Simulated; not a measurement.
Calculation for BaSn: DFT, PBE, all-electron LAPW, scalar-relativistic.

The cell comes from a relaxation on PAW files under the same functional, begun from a database entry that needn't be the ground state.

Command: `dft run input.yaml --threads 1 --pin off --max-ram 3072MiB --backend cpu --events-out ev --progress --plain --runs-dir out` It took 4 min on 1 thread of Arm Neoverse V2, on a shared host, peak memory 1.3 GiB.

```yaml
crystal:
  lattice:
    - [2.6805020424, -6.3553284405, 0.0]
    - [2.6805020424, 6.3553284405, 0.0]
    - [0.0, 0.0, 4.727153441]
  atoms:
    - { symbol: Ba, position: [0.8652989721, 0.1347010279, 0.25] }
    - { symbol: Ba, position: [0.1347010279, 0.8652989721, 0.75] }
    - { symbol: Sn, position: [0.5732857899, 0.4267142101, 0.25] }
    - { symbol: Sn, position: [0.4267142101, 0.5732857899, 0.75] }
kpoints:
  mp_grid: { grid: [8, 8, 8] }
  band_path:
    path:
      - [0.0, 0.0, 0.0]
      - [-0.5, 0.5, 0.0]
      - [-0.2944729865, 0.7055270135, 0.0]
      - [0.2944729865, 0.2944729865, 0.0]
      - [0.0, 0.0, 0.0]
      - [0.0, 0.0, 0.5]
      - [0.2944729865, 0.2944729865, 0.5]
      - [-0.2944729865, 0.7055270135, 0.5]
      - [-0.5, 0.5, 0.5]
    npoints: 14
scf:
  occupations: { method: fermi_dirac, width: 0.05 }
hamiltonian:
  xc: pbe
  pseudopotentials: { kind: all_electron, lapw: { basis_error: 0.0005 } }
output:
  forces: true
  stress: true
  eigenvalues: true
  populations: true
```

Output:

```
Ba: projections on atomic orbitals take those of the free atom 1s2 2s2 2p6 3s2 3p6 3d10 4s2 4p6 4d10 5s2 5p6 6s2, of charge +0.00 (hamiltonian.pseudopotentials.projection_atoms)
Sn: projections on atomic orbitals take those of the free atom 1s2 2s2 2p6 3s2 3p6 3d10 4s2 4p6 4d10 5s2 5p2, of charge +0.00 (hamiltonian.pseudopotentials.projection_atoms)
LAPW: plane waves up to 7.792 Å⁻¹, error target 5.0e-4 eV per atom; small_component_spin mean_spin; Sn in spheres of 1.505 Å, 22 of its electrons in bands, Dirac shells []; Ba in spheres of 1.505 Å, 28 of its electrons in bands, Dirac shells [] (how accurate: hamiltonian.pseudopotentials.lapw.basis_error, Limitations)
Engine: dft
Pseudopotentials: kind: all_electron
Pseudopotential: Ba, LAPW, valence charge 28, lapw/all_electron/scalar/gaussian/Ba, Koelling and Harmon's equation, gaussian nucleus
Pseudopotential: Sn, LAPW, valence charge 22, lapw/all_electron/scalar/gaussian/Sn, Koelling and Harmon's equation, gaussian nucleus
Functional definition: PBE
  parameter kappa = 0.804
  parameter beta = 0.06672455060314922
  exchange = pbe_x(kappa = kappa, mu = beta*pi^2/3)
  correlation = pbe_c(beta = beta)
Crystal: 4 atoms, lattice volume = 161.059 Å³
Basis set: ecut = 231.2999013601098 eV, 1303 PW (Γ), FFT grids on a1+a2, a2, a3, exchange–correlation at level 2
Bands: 60, of which v1, the nominal top of the filled ones, is band 50 counted from 1 (49 counted from 0)
Symmetry: 8 space group operations
Space group: Cmcm (ITA 63), of the structure as read, at distance tolerance 5.4e-5 Å
k-points: 105 of 512
Non-local potential: Ba, projectors of the file, none
Non-local potential: Sn, projectors of the file, none
Initial density: superposition of atomic densities (chi_scale 0.1, normalization cell, long waves kept (reshape's long-wave potential 0.02 eV rms))
Initial wavefunctions: plane waves of lowest kinetic energy (no species holds an atomic orbital)
Functional: x = pbe(κ = 0.804, μ = 0.2195149727645171), c = pbe(β = 0.06672455060314922)
iter 1 solved again at ethr=1.16e-3 eV; its pass at ethr=1.00e-1 eV (dr2=1.16e0 eV) is discarded
SCF iter   1: F=—  HF=-778926.557666 eV  |F-HF|=—  |Δ(HF+E_count)|=         —  Δρ=1.31e-2  dr2=1.16e0  ethr=1.16e-3  ⟨swp⟩=2.1  Hψ=40337  notcnv=0
preconditioner: auto → Kerker (q_TF=auto, 2.520 Å⁻¹)  [metal: Δε(μ)=0.047 eV  Ē_g=11.089 eV  σ=0.050 eV  W_gap=0.23  n_scr=40 (ndim 8)  ℏωp=14.3 eV  f_vac=0.000  D(μ)=0.78/eV (n_scr^D=0)]
SCF iter   2: F=—  HF=-778926.490362 eV  |F-HF|=—  |Δ(HF+E_count)|=   6.73e-2  Δρ=1.08e-2  dr2=9.13e-1  ethr=1.16e-3  ⟨swp⟩=2.0  Hψ=20129  notcnv=0
SCF iter   3: F=—  HF=-778926.376072 eV  |F-HF|=—  |Δ(HF+E_count)|=   1.14e-1  Δρ=4.44e-3  dr2=1.71e-1  ethr=9.13e-4  ⟨swp⟩=3.0  Hψ=19986  notcnv=0
SCF iter   4: F=—  HF=-778926.316701 eV  |F-HF|=—  |Δ(HF+E_count)|=   5.94e-2  Δρ=1.92e-3  dr2=1.86e-2  ethr=1.71e-4  ⟨swp⟩=2.6  Hψ=20283  notcnv=0
SCF iter   5: F=—  HF=-778926.320291 eV  |F-HF|=—  |Δ(HF+E_count)|=         —  Δρ=9.49e-4  dr2=4.29e-3  ethr=1.86e-5  ⟨swp⟩=3.0  Hψ=19778  notcnv=0
the basis was enlarged: its passes take 525.5 KiB over the memory plan, 1 of 1 planned eigensolver slots
SCF iter   6: F=—  HF=-778926.319956 eV  |F-HF|=—  |Δ(HF+E_count)|=   3.35e-4  Δρ=5.20e-4  dr2=1.45e-3  ethr=4.29e-6  ⟨swp⟩=3.0  Hψ=19401  notcnv=0
SCF iter   7: F=—  HF=-778926.320277 eV  |F-HF|=—  |Δ(HF+E_count)|=   3.21e-4  Δρ=2.69e-4  dr2=4.08e-4  ethr=1.45e-6  ⟨swp⟩=3.0  Hψ=19696  notcnv=0
iter 8 solved again at ethr=2.34e-8 eV; its pass at ethr=4.08e-7 eV (dr2=2.34e-5 eV) is discarded
SCF iter   8: F=—  HF=-778926.320245 eV  |F-HF|=—  |Δ(HF+E_count)|=   3.19e-5  Δρ=7.46e-5  dr2=2.34e-5  ethr=2.34e-8  ⟨swp⟩=2.0  Hψ=32790  notcnv=0
SCF iter   9: F=—  HF=-778926.320246 eV  |F-HF|=—  |Δ(HF+E_count)|=   1.43e-6  Δρ=2.78e-5  dr2=3.43e-6  ethr=2.34e-8  ⟨swp⟩=3.0  Hψ=19696  notcnv=0
SCF iter  10: F=—  HF=-778926.320246 eV  |F-HF|=—  |Δ(HF+E_count)|=   4.02e-8  Δρ=9.79e-6  dr2=4.49e-7  ethr=3.43e-9  ⟨swp⟩=3.0  Hψ=19755  notcnv=0
SCF iter  11: F=-778926.320246 eV  HF=-778926.320246 eV  |F-HF|=3.97e-8  |Δ(HF+E_count)|=   2.18e-7  Δρ=5.96e-6  dr2=7.93e-8  ethr=4.49e-10  ⟨swp⟩=3.0  Hψ=19713  notcnv=0
SCF 1 converged in 11 iterations: F = -778926.320246 eV  dr2 = 7.93e-8
the search or the solves at the SCF's close seem to have found levels that the self-consistency loop had missed (the run counts 1). By its estimate they hold under 1e-12 electrons; where the run keeps them, the occupations were computed again with them
NSCF: frozen V_eff on 113 k-points
SCF converged after 11 iterations
Free energy (F): -778926.320246 eV
Harris-Foulkes:  -778926.320246 eV  (|F-HF|=3.97e-8)
Internal energy: -778926.309826 eV  (E = F + TS)
E sigma→0 (E₀):  -778926.315036 eV
Entropy (-TS):   -0.010420 eV (-2.605 meV/atom)
Fermi energy:    10.672245 eV
--- Per-component energies (eV) ---
  E_band       = -5945.097035
  E_kinetic    = 825321.873277
  E_xc         = -19783.498577
  E_electrostatic = -1584464.684526  (all electrons and nuclei)
  E_smearing   = -0.010420  (= −TS)
  E_closure    = 0.000000  (closes the sum)
  E_atoms      = -778912.020832  (free atoms, spherical and without spin; not in F)
  Σ components = -778926.320246   (vs F -778926.320246, Δ=0.00e0)
  Basis errors (estimates in eV, not in F): energy 1.8e-4 per atom: plane waves 1.6e-4 (8.4e-5 summed), levels above the bands 1.2e-36, relativity 2.4e-8, radial functions 2.4e-5, core shells 4.7e-9; eigenvalues (radial functions only) 3.1e-6; not estimated: angular momenta, meshes, grids; target (lapw.basis_error) 5.0e-4; muffin-tin radii Sn 1.505 Å, Ba 1.505 Å
--- Forces (eV/Å), atoms counted from 1 ---
  atom   1  Ba     0.00000000    -0.00071094     0.00000000
  atom   2  Ba     0.00000000     0.00071094     0.00000000
  atom   3  Sn     0.00000000     0.00008650     0.00000000
  atom   4  Sn     0.00000000    -0.00008650     0.00000000
  max |Σ_I F_I| component: 1.08e-19 eV/Å
--- Stress (GPa, compression-positive) ---
       -0.005729       0.000000       0.000000
        0.000000       0.001626       0.000000
        0.000000       0.000000       0.002729
  P = ⅓ Tr σ = -0.0005 GPa (-0.005 kbar)
--- Band table (eV; the first three rows and the last of 105) ---
  k-point 0: bands = ["-227.6771", "-227.6771", "-164.8016", "-164.8016", "-164.7956", "-164.7956", "-164.7899", "-164.7899", "-118.2954", "-118.2949", "-74.1135", "-74.1080", "-74.0848", "-74.0817", "-74.0280", "-74.0273", "-73.5784", "-73.5784", "-73.5773", "-73.5772", "-73.5771", "-73.5771", "-73.5672", "-73.5672", "-73.5649", "-73.5649", "-17.7404", "-17.6888", "-10.4821", "-10.3953", "-10.3308", "-10.3283", "-10.2775", "-10.2539", "-10.2448", "-10.2334", "-10.2044", "-10.1933", "-3.2129", "-2.9614", "-2.9458", "-2.9396", "-2.7809", "-2.7563", "2.1365", "5.2626", "9.1267", "9.2747", "9.5845", "10.4003", "11.3775", "11.7719", "12.4240", "12.4462", "13.2355", "13.4598", "13.4836", "13.8179", "13.8982", "13.9162"]
  k-point 1: bands = ["-227.6771", "-227.6771", "-164.8016", "-164.8016", "-164.7956", "-164.7956", "-164.7899", "-164.7899", "-118.2954", "-118.2950", "-74.1133", "-74.1083", "-74.0847", "-74.0818", "-74.0279", "-74.0274", "-73.5784", "-73.5784", "-73.5773", "-73.5772", "-73.5771", "-73.5771", "-73.5672", "-73.5672", "-73.5649", "-73.5649", "-17.7374", "-17.6897", "-10.4791", "-10.3865", "-10.3383", "-10.3282", "-10.2828", "-10.2570", "-10.2415", "-10.2324", "-10.2042", "-10.1940", "-3.1962", "-2.9673", "-2.9558", "-2.9355", "-2.7934", "-2.7912", "2.2530", "5.2262", "8.8660", "9.2280", "9.2469", "10.9823", "11.0349", "11.6797", "12.2365", "12.3643", "12.9328", "13.5049", "13.6296", "13.9497", "14.4226", "14.9383"]
  k-point 2: bands = ["-227.6771", "-227.6771", "-164.8016", "-164.8016", "-164.7956", "-164.7956", "-164.7899", "-164.7899", "-118.2953", "-118.2950", "-74.1128", "-74.1090", "-74.0843", "-74.0820", "-74.0279", "-74.0274", "-73.5784", "-73.5784", "-73.5773", "-73.5772", "-73.5771", "-73.5771", "-73.5672", "-73.5672", "-73.5649", "-73.5649", "-17.7293", "-17.6928", "-10.4686", "-10.3636", "-10.3593", "-10.3271", "-10.2940", "-10.2658", "-10.2355", "-10.2301", "-10.2041", "-10.1961", "-3.1506", "-3.0158", "-2.9419", "-2.9259", "-2.8740", "-2.8306", "2.5896", "5.0060", "8.2212", "9.2011", "9.4306", "10.3145", "10.8852", "11.4473", "12.2321", "12.3278", "13.6777", "13.7868", "13.8764", "14.2230", "15.3575", "15.5328"]
  k-point 104: bands = ["-227.6771", "-227.6771", "-164.8016", "-164.8016", "-164.7956", "-164.7956", "-164.7899", "-164.7899", "-118.2952", "-118.2952", "-74.1110", "-74.1110", "-74.0830", "-74.0830", "-74.0277", "-74.0277", "-73.5784", "-73.5784", "-73.5773", "-73.5773", "-73.5771", "-73.5771", "-73.5672", "-73.5672", "-73.5649", "-73.5649", "-17.7074", "-17.7074", "-10.4209", "-10.4209", "-10.3161", "-10.3161", "-10.3053", "-10.3053", "-10.2284", "-10.2284", "-10.2018", "-10.2018", "-3.2249", "-3.2249", "-2.9197", "-2.9197", "-2.7932", "-2.7932", "3.9145", "3.9145", "8.0721", "8.0721", "9.6978", "9.6978", "11.4070", "11.4070", "12.6470", "12.6470", "12.6542", "12.6542", "14.6319", "14.6319", "14.9625", "14.9625"]
--- Löwdin populations: 4 sites ---
  site symbol       q [e]
     0     Ba     54.4350
     1     Ba     54.4350
     2     Sn     51.1816
     3     Sn     51.1816
  spilling = 0.003617 (of n_electrons = 212.000000)
```

populations.tsv:

```
# site	symbol	l	j	q
# orbitals = lowdin
# n_electrons = 212.000000
# spilling = 0.003617
# projection_atom_Ba: 1s2 2s2 2p6 3s2 3p6 3d10 4s2 4p6 4d10 5s2 5p6 6s2
# projection_atom_Sn: 1s2 2s2 2p6 3s2 3p6 3d10 4s2 4p6 4d10 5s2 5p2
0	Ba	0_1S	-	2.000000
0	Ba	0_2S	-	1.999989
0	Ba	0_3S	-	1.999850
0	Ba	0_4S	-	1.998282
0	Ba	0_5S	-	1.969661
0	Ba	0_6S	-	0.495414
0	Ba	1_2P	-	6.000000
0	Ba	1_3P	-	5.999998
0	Ba	1_4P	-	5.999864
0	Ba	1_5P	-	5.971954
0	Ba	2_3D	-	10.000000
0	Ba	2_4D	-	9.999964
1	Ba	0_1S	-	2.000000
1	Ba	0_2S	-	1.999989
1	Ba	0_3S	-	1.999850
1	Ba	0_4S	-	1.998282
1	Ba	0_5S	-	1.969661
1	Ba	0_6S	-	0.495414
1	Ba	1_2P	-	6.000000
1	Ba	1_3P	-	5.999998
1	Ba	1_4P	-	5.999864
1	Ba	1_5P	-	5.971954
1	Ba	2_3D	-	10.000000
1	Ba	2_4D	-	9.999964
2	Sn	0_1S	-	1.999999
2	Sn	0_2S	-	1.999966
2	Sn	0_3S	-	1.999485
2	Sn	0_4S	-	1.993034
2	Sn	0_5S	-	1.659023
2	Sn	1_2P	-	6.000000
2	Sn	1_3P	-	5.999978
2	Sn	1_4P	-	5.997605
2	Sn	1_5P	-	3.536479
2	Sn	2_3D	-	10.000000
2	Sn	2_4D	-	9.996045
3	Sn	0_1S	-	1.999999
3	Sn	0_2S	-	1.999966
3	Sn	0_3S	-	1.999485
3	Sn	0_4S	-	1.993034
3	Sn	0_5S	-	1.659023
3	Sn	1_2P	-	6.000000
3	Sn	1_3P	-	5.999978
3	Sn	1_4P	-	5.997605
3	Sn	1_5P	-	3.536479
3	Sn	2_3D	-	10.000000
3	Sn	2_4D	-	9.996045
```

Spin–orbit coupling is left out, which matters for the heavy atoms.
